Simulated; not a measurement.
# Electric field gradients in LiNbO₃ at a changed volume

The cell is an entry of the Crystallography Open Database (COD), relaxed with PBE at fixed cell and then changed (volume scaled by 1.06, ions relaxed).

```yaml
crystal:
  lattice:
    - [2.65711, 1.53408, 4.87918]
    - [-2.65711, 1.53408, 4.87918]
    - [0.00000, -3.06817, 4.87918]
  atoms:
    - { symbol: Li, position: [0.35745, 0.35745, 0.35745] }
    - { symbol: Li, position: [0.64255, 0.64255, 0.64255] }
    - { symbol: Nb, position: [0.14477, 0.14477, 0.14477] }
    - { symbol: Nb, position: [0.85523, 0.85523, 0.85523] }
    - { symbol: O, position: [0.56381, 0.95825, 0.20686] }
    - { symbol: O, position: [0.20686, 0.56381, 0.95825] }
    - { symbol: O, position: [0.95825, 0.20686, 0.56381] }
    - { symbol: O, position: [0.43619, 0.04175, 0.79314] }
    - { symbol: O, position: [0.79314, 0.43619, 0.04175] }
    - { symbol: O, position: [0.04175, 0.79314, 0.43619] }
```

Atoms are numbered from 1 in the order listed; like atoms form one site, named after its first atom.

Computed with an electronic-structure code: DFT, PBE, plane waves and PAW, scalar-relativistic, 420 eV cutoff, Γ-centred 7×7×7 k-points, Fermi–Dirac smearing 0.02 eV.

Conventions: |V_zz| ≥ |V_yy| ≥ |V_xx|, η = (V_xx − V_yy)/V_zz, C_Q = eQV_zz/h. ν_Q = 3|C_Q|/[2I(2I − 1)].

Li-7: I = 3/2, Q = -40.10 mb; 93Nb: I = 9/2, Q = -320.0 mb; ¹⁷O: I = 5/2, Q = -25.58 mb. Nuclear quadrupole moments: year-2017 set (Pyykkö).

Problem. Give the quadrupolar parameters of the distinct sites.

Solution. 

| site | atoms (order as listed) | first shell | C_Q (MHz) | η | ν_Q (MHz) |
| --- | --- | --- | --- | --- | --- |
| Li | 1, 2 | 6 O at 2.22–2.33 Å | -0.037 | 0.00 | 0.018 |
| Nb | 3, 4 | 6 O at 1.90–2.16 Å | -58.9 | 0.00 | 2.45 |
| O | 5, 6, 7, 8, 9, 10 | 2 Nb at 1.90–2.16 Å, 2 Li at 2.22–2.33 Å | -0.977 | 0.82 | 0.147 |

An axis of threefold or higher order runs through Li and Nb, so V_zz lies along it and η is zero.

Without spin–orbit coupling (the program notes it for Nb) the gradients can shift by some per cent, and by up to a factor of two, as the program warns.

The relaxation (6 steps) took 18 s of wall time (65 s of CPU time) and 0.66 GiB at its peak, on 4 threads of Intel Xeon Platinum 8488C (Sapphire Rapids) (x86_64; 16 cores open to the job, memory cap 8.0 GiB, no GPU), a shared host with a load of 0.3 a core.
